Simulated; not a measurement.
Formation energy of AuCu3-type GdSn₃

Computed with an electronic-structure code (plane waves, PAW, 420 eV cutoff): PBE, scalar-relativistic, collinear spin, 8×8×4 k-mesh, Gaussian smearing of 0.05 eV; PAW files: the program's generated set soft_2.

The compound is reported in the structure type of the start.

The structure is cubic, space group Pm-3m (No. 221). Conventional cell: a = 4.732 Å, b = 4.732 Å, c = 4.732 Å, α = 90.00°, β = 90.00°, γ = 90.00°. Gd (site symmetry m-3m) has 12 Sn at 3.35 Å as nearest neighbours. Sn (site symmetry 4/mmm) is surrounded by 4 Gd at 3.35 Å and 8 Sn at 3.35 Å. Sn (site symmetry 4/mmm) has 8 Sn at 3.35 Å and 4 Gd at 3.35 Å as nearest neighbours. (Shells end 15 % past the nearest neighbour.)

The elements were computed in their standard states with the same datasets, cutoff and functional. Tin is taken as white (β) tin. The compound's run is antiferromagnetic, with site spin moments Gd 6.93, -6.93 μB. Total energies depend on the potentials used, so only differences within one code and one set of settings carry meaning.

Energy of the relaxed cell (8 atoms, smearing extrapolated to zero): -54813.575 eV. Elements, in eV/atom: Gd -9332.227, Sn -6024.173.

**Question.** What is the formation energy?

**Answer.** [-54813.575 − (2 × -9332.227 + 6 × -6024.173)] / 8 = -0.51 eV/atom, or -49 kJ per mole of atoms.

The value is for 0 K, without zero-point energy. A negative value shows stability against the elements alone, not against other compounds or structures.

Without a U the 4f levels of Gd lie too near the Fermi level, so their share of the states there, and what hangs on it, is overstated. Scalar-relativistic only: spin–orbit splittings of the heavy atoms' levels are missing. The run wasn't fully tested for a lower electronic state. Site moments are of spin, integrated over atomic spheres.

The run behind this (8 atoms in its input, 2 SCF iterations) took 4.7 min of wall time on 2 threads of Arm Neoverse V2, with a peak memory of 2 GiB. Command: `dft run input.yaml --threads 2 --pin off --max-ram 2662MiB --backend cpu --events-out ev --progress --plain --runs-dir out`. The host was shared, so the time is rough. The program was a development build.
